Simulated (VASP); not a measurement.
# LiH: convergence, dipole of a molecule

LiH, molecule in box, 2 atoms in the cell. R2SCAN; PAW potentials Li_sv, H (PBE set). VASP 6.6.1.

Wanted: dipole moment within 0.02 D; HOMO under the vacuum level within 0.05 eV; forces within 0.02 eV/Å.

Starting geometry: molecule relaxed first with the same functional.

POSCAR of the starting run:
```
LiH
1.0
   11.6000000000      0.0000000000      0.0000000000
    0.0000000000     11.6000000000      0.0000000000
    0.0000000000      0.0000000000     11.6000000000
Li H
1 1
Direct
    0.4999999385      0.5000000363      0.4308217115
    0.5000000615      0.4999999637      0.5691782885
```

The series start from vacuum between images (Å): 10; correction: IDIPOL 4 with LDIPOL; Cutoff ENCUT (eV): 650; SCF threshold EDIFF (eV): 1e-6; PREC: Accurate; LREAL: .FALSE.; ALGO: Normal; program: vasp_gam; NCORE: 1. Each series keeps the choices made before it, and each single choice may use up half of a tolerance.

## Vacuum between images (Å)

| Vacuum between images (Å) | Dipole moment (D) | HOMO under the vacuum level (eV) | Forces, largest deviation (eV/Å) | SCF iterations |
|---|---|---|---|---|
| 4 | 5.214 | 5.530 | 0.411 | 61 |
| 6 | 5.795 | 4.647 | 0.061 | 115 |
| 8 | 5.877 | 4.507 | 0.018 | 65 |
| 10 | 5.877 | 4.486 | 0.012 | 49 |
| 12 (reference) | 5.880 | 4.489 | 0.000 | 114 |
| 15 | no result | no result | no result | 120 |

Chosen: 12; the next looser run is off by more than half of the tolerance, so convergence isn't shown beyond this value.

## Correction

| Correction | Dipole moment (D) | HOMO under the vacuum level (eV) | Forces, largest deviation (eV/Å) | SCF iterations |
|---|---|---|---|---|
| IDIPOL 4 with LDIPOL | 5.880 | 4.489 | 0.000 | 114 |
| IDIPOL 4 alone | 5.921 | 4.499 | 0.013 | 104 |
| IDIPOL 4, no DIPOL | no result | no result | no result | 120 |

Chosen: IDIPOL 4 with LDIPOL.

The chosen settings are those of the reference run.

Values of the reference run: Forces: 1e-6, -7e-6, 0.004027, -1e-6, 7e-6, -0.004027 eV/Å.

## The input

INCAR:
```
SYSTEM = LiH
PREC = Accurate
ENCUT = 650
EDIFF = 1E-6
ISMEAR = 0
SIGMA = 0.01
LREAL = .False.
LASPH = .True.
ALGO = Normal
NELM = 120
LWAVE = .False.
LCHARG = .False.
METAGGA = R2SCAN
LMIXTAU = .True.
ISYM = 0
IDIPOL = 4
DIPOL = 0.5 0.5 0.5
LDIPOL = .True.
LVHAR = .True.
```

KPOINTS:
```
Automatic mesh
0
Gamma
  1 1 1
  0 0 0
```

POSCAR:
```
LiH
1.0
   13.6000000000      0.0000000000      0.0000000000
    0.0000000000     13.6000000000      0.0000000000
    0.0000000000      0.0000000000     13.6000000000
Li H
1 1
Direct
    0.4999999475      0.5000000310      0.4409949893
    0.5000000525      0.4999999690      0.5590050107
```

Commands:
```
cat potpaw_PBE.64/Li_sv/POTCAR potpaw_PBE.64/H/POTCAR > POTCAR
mpirun -np 4 vasp_gam > vasp.out
```

The chosen input took VASP 6.6.1 844 s on 4 cores (Intel Xeon Platinum 8259CL @ 2.50GHz (Skylake/Cascade Lake)), a shared host.

## An input that fails: box far too small (2 A between images)

It runs to its end, but against the unchanged starting input it is off by 2.257 D in the dipole moment, 3.589 eV in the HOMO under the vacuum level, 0.997 eV/Å in the forces.

Vacuum between images (Å): 10 becomes 2.

Changes against the starting input:
```
(POSCAR)
-   11.6000000000      0.0000000000      0.0000000000
-    0.0000000000     11.6000000000      0.0000000000
-    0.0000000000      0.0000000000     11.6000000000
+    3.6000000000      0.0000000000      0.0000000000
+    0.0000000000      3.6000000000      0.0000000000
+    0.0000000000      0.0000000000      3.6000000000
-    0.4999999385      0.5000000363      0.4308217115
-    0.5000000615      0.4999999637      0.5691782885
+    0.4999998018      0.5000001170      0.2770921816
+    0.5000001982      0.4999998830      0.7229078184
```
